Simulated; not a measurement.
input.yaml

```yaml
crystal:
  lattice:
    - [-2.2438589898, 2.2438589898, 1.2251470084]
    - [2.2438589898, -2.2438589898, 1.2251470084]
    - [2.2438589898, 2.2438589898, -1.2251470084]
  atoms:
    - { symbol: Mn, position: [0.0, 0.0, 0.0], spin: 3.0 }
    - { symbol: Mn, position: [0.75, 0.25, 0.5], spin: 3.0 }
hamiltonian:
  xc: r2scan
  pseudopotentials:
    kind: paw
    paw:
      Mn: "pseudopotentials/Mn.paw"
basis:
  ecutwfc: 500
  fft_grid_basis: typed
kpoints:
  mp_grid: { grid: [14, 14, 10], shift: [0, 0, 0] }
magnetization:
  spin_polarized: true
scf:
  occupations: { method: fermi_dirac, width: 0.05 }
relax:
  max_steps: 60
  f_tol: 0.01
  cell: {}
```

and its output:

```
Warning: crystal.symmetry: narrowed to the stabiliser of the k-point mesh — unitary ops 16 → 4; excluded 12 operations that carry a point of the 14×14×10 mesh (shift [0, 0, 0]) off the mesh (the run samples exactly the mesh kpoints.mp_grid names, as under crystal.symmetry.detect: false, and its converged state has the mesh's symmetry, not the crystal's; ε∞, the Born charges and the force constants of a linear response (`dielectric:` by the response, `phonons.method: dfpt`) are averaged over those of the crystal's operations that the state keeps within a tolerance, where `mesh_tensors`, `unaveraged_element` or `gamma_mean_max_change_ev_ang2` stands beside them; a row that `dielectric.field_direction` solves alone is averaged likewise, with nothing beside; a Γ-centred mesh of equal divisions is mapped onto itself by every operation and keeps the whole group, as does a half-shifted one under kpoints.further_shifts: images)
Engine: dft, x86_64-unknown-linux-gnu
Pseudopotentials: kind: paw
Pseudopotential: Mn, paw, valence charge 15, recommended cutoff 500 eV (meta_gga) 
Functional definition: r2SCAN
  parameter k0 = 0.174
  parameter k1 = 0.065
  parameter a1 = 4.9479
  exchange = r2scan_x(k0 = k0, k1 = k1, a1 = a1)
  correlation = r2scan_c
Crystal: 2 atoms, lattice volume = 24.674 Å³
Basis set: ecut = 500 eV, 617 PW (Γ), exchange–correlation on 100×100×100 points (64 copies of the dense FFT grid, shifted against one another)
Bands: 22, of which v1, the nominal top of the filled ones, is band 15 counted from 1 (14 counted from 0)
Symmetry: 4 space group operations
k-points: 534 of 1960
Non-local potential: Mn, projectors of the file, l = 0: 3, l = 1: 2, l = 2: 3, l = 3: 1
PAW form: soft (Blöchl's): semilocal exchange-correlation on the pseudo side does not see the compensation charge
PAW frozen core: Mn, regenerated for the run's functional (the file was generated under x = pbe(κ = 0.804, μ = 0.2195149727645171), c = pbe(β = 0.06672455060314922))
PAW one-centre angular grid: Mn, 590 points (default); XC on 160 Gauss nodes
Initial density: superposition of atomic densities (chi_scale 0.1, normalization cell)
Starting moments: Σ|m| = 6 μB on 2 of 2 sites
Initial wavefunctions: pseudopotential atomic-orbital guess
Functional: x = r2scan, c = r2scan; τ floored in thin density (d = 2e-4 eV/Å³)
SCF iter   1: F=—  HF=-7804.554470 eV  |F-HF|=—  |Δ(HF+E_count)|=         —  Δρ=4.71e-2 (↑4.71e-2 ↓4.01e-2)  dr2=1.16e0  dr2_τ=1.27e-2  dr2_m=8.90e-2  M=5.465 μB ∫|m|=5.512 μB  β_m=1.00  ethr=3.10e-3  ⟨swp⟩=3.5  Hψ=84229  notcnv=0
Mixer restart at iter 1: flushing history
SCF iter   2: F=—  HF=-7804.651971 eV  |F-HF|=—  |Δ(HF+E_count)|=   9.75e-2  Δρ=2.12e-2 (↑9.37e-3 ↓2.12e-2)  dr2=1.19e-1  dr2_τ=4.39e-3  dr2_m=2.86e-2  M=5.420 μB ∫|m|=5.572 μB  β_m=1.00  ethr=3.10e-3  ⟨swp⟩=2.6  Hψ=51015  notcnv=0  defer=1161  κ⁻¹=1.0e0(r=1)
SCF iter   3: F=—  HF=-7805.901610 eV  |F-HF|=—  |Δ(HF+E_count)|=         —  Δρ=1.28e-1 (↑1.28e-1 ↓8.74e-2)  dr2=5.25e-1  dr2_τ=3.94e-2  dr2_m=2.55e0  M=3.438 μB ∫|m|=3.652 μB  β_m=1.00  ethr=3.97e-4  ⟨swp⟩=2.5  Hψ=42847  notcnv=0  defer=1161
Mixer restart at iter 3: flushing history
SCF iter   4: F=—  HF=-7807.587823 eV  |F-HF|=—  |Δ(HF+E_count)|=    1.69e0  Δρ=1.62e-1 (↑1.62e-1 ↓3.07e-2)  dr2=5.39e0  dr2_τ=2.30e-2  dr2_m=1.29e0  M=4.653 μB ∫|m|=4.852 μB  β_m=0.85  ethr=1.67e-4  ⟨swp⟩=4.0  Hψ=66604  notcnv=0  defer=1231
...
SCF iter   8: F=-7806.976090 eV  HF=-7806.976090 eV  |F-HF|=4.36e-8  |Δ(HF+E_count)|=   6.83e-7  Δρ=1.35e-5 (↑1.35e-5 ↓9.22e-6)  dr2=7.90e-8  dr2_τ=2.37e-10  dr2_m=2.05e-9  M=2.943 μB ∫|m|=3.112 μB  ethr=1.38e-10  ⟨swp⟩=2.7  Hψ=99814  notcnv=0
SCF 15 converged in 8 iterations: F = -7806.976090 eV  dr2 = 7.90e-8
relax step  15: F+E_penalty+E_count = -7806.97608973 eV  Δ(F+E_penalty+E_count) = -2.390e-4 eV  max|allowed force component| = 2.092e-4 eV/Å  Δτ_max = 0.0020 Å  P = -0.004 GPa  Ω = 22.232 Å³  energy of the carried Pulay correction = +1.486e-3 eV  (8 SCF iters, dr2 threshold 2.00e-7 eV, accepted)
Basis set: ecut = 500 eV, 571 PW (Γ), exchange–correlation on 80×80×128 points (64 copies of the dense FFT grid, shifted against one another)
Initial wavefunctions: pseudopotential atomic-orbital guess (no wavefunctions were taken with the density)
iter 1 solved again at ethr=1.25e-7 eV; its pass at ethr=3.10e-3 eV (dr2=3.75e-5 eV) is discarded
SCF iter   1: F=—  HF=-7806.994201 eV  |F-HF|=—  |Δ(HF+E_count)|=         —  Δρ=6.33e-4 (↑6.33e-4 ↓3.85e-4)  dr2=3.88e-5  dr2_τ=2.18e-5  dr2_m=1.42e-5  M=2.944 μB ∫|m|=3.113 μB  β_m=1.00  ethr=1.25e-7  ⟨swp⟩=3.0  Hψ=138003  notcnv=0
Step cancelled. What follows is not a result of the run: it is the report of the last solve that finished, which converged after 8 SCF iterations.
Magnetization: 2.9432 μB (16.4716 up, 13.5284 down)
Absolute magnetization: 3.1124 μB (∫|ρ↑−ρ↓|, with the PAW one-centre terms)
Spin contamination: 0.0745 ħ² per cell (⟨S²⟩ above its minimum at these occupations)
Per-site moments (μB) at R_I (Å): [(1.4875795834121384, 0.9970246096148372), (1.4875795834121384, 0.9970246096148372)]
Free energy (F): -7806.976090 eV
Harris-Foulkes:  -7806.976090 eV  (|F-HF|=4.36e-8)
Internal energy: -7806.959358 eV  (E = F + TS)
E sigma→0 (E₀):  -7806.967724 eV
Entropy (-TS):   -0.016732 eV (-8.366 meV/atom)
Fermi energy:    19.474500 eV
--- Per-component energies (eV) ---
  E_band       = -372.650675
  E_kinetic    = 615.334545
  E_local      = -3209.092848  (includes V_loc(G=0)·N_el)
  E_nonlocal   = 479.156523
  E_hartree    = 1333.765565
  E_xc         = -222.827265
  E_vxc        = -328.446581  (∫ρ·V_xc dr)
  E_paw        = -2614.552819  (= ΣΔE_a)
  E_vpaw       = -619.690821  (= ΣTr[D̂ρ^β])
  E_aug_tail   = -0.000020  (compensation charges beyond the density's cutoff)
  E_vtau       = 22.577363  (kinetic-family band-sum trace: ∫τ·v_τ [+ j·A + Jᵃ·Aᵃ] dr)
  E_ewald      = -4188.176953
  E_core_change = -0.566086  (= ΣΔE_core)
  E_smearing   = -0.016732  (= −TS)
  E_closure    = 0.000000  (closes the sum)
  Σ components = -7806.976090   (vs F -7806.976090, Δ=0.00e0)
--- Forces (eV/Å), atoms counted from 1 ---
  atom   1  Mn     0.00020919    -0.00020919     0.00000000
  atom   2  Mn    -0.00020919     0.00020919    -0.00000000
  max |Σ_I F_I| component: 0.00e0 eV/Å
--- Stress (GPa, compression-positive) ---
       -0.109056       0.003821       0.029795
        0.003821      -0.109056       0.029795
        0.029806       0.029806      -0.109397
  P = ⅓ Tr σ = -0.1092 GPa (-1.092 kbar)
--- Band table (eV; the first three rows and the last of 1068) ---
  k-point 0 ↑: bands = ["-63.8056", "-63.6583", "-31.5723", "-30.9996", "-30.8643", "-30.8358", "-30.8305", "-30.8158", "10.8042", "14.6001", "17.3531", "17.3628", "18.0946", "18.1329", "18.1359", "18.1479", "18.9248", "18.9848", "19.6764", "20.2730", "27.9182", "40.1815"]
  k-point 1 ↑: bands = ["-63.8021", "-63.6619", "-31.5542", "-30.9977", "-30.8739", "-30.8348", "-30.8294", "-30.8292", "10.9097", "14.5755", "17.2921", "17.3505", "18.0852", "18.0863", "18.1416", "18.2198", "18.8845", "19.0457", "19.3877", "20.2617", "28.4037", "40.2677"]
  k-point 2 ↑: bands = ["-63.7916", "-63.6725", "-31.5009", "-30.9919", "-30.8923", "-30.8883", "-30.8256", "-30.8202", "11.2206", "14.4789", "17.1619", "17.3303", "17.9806", "18.0689", "18.0805", "18.3484", "18.7753", "18.8197", "19.2047", "20.2231", "29.6654", "40.4969"]
  k-point 533 ↓: bands = ["-61.4227", "-61.4227", "-29.4471", "-29.4471", "-28.8026", "-28.8026", "-28.6221", "-28.6221", "15.3188", "15.3188", "17.1782", "17.1782", "20.4802", "20.4802", "21.6981", "21.6981", "22.5002", "22.5002", "22.5649", "22.5649", "30.2261", "30.2261"]
End of that report.
Error: SIGTERM received: cancelled by the caller after 1 completed SCF iterations
```

The calculation hadn't finished when its time ran out.

Run time: the r2SCAN relaxation behind this (2 atoms in its input) was stopped at its time limit after 30 min of wall time on one thread of Intel Xeon Platinum 8259CL (Skylake/Cascade Lake). Command: `dft run input.yaml --threads 1 --pin off --max-ram 3584MiB --backend cpu --events-out ev --progress --plain --runs-dir out`. The host was shared with other jobs. The program was a development build.
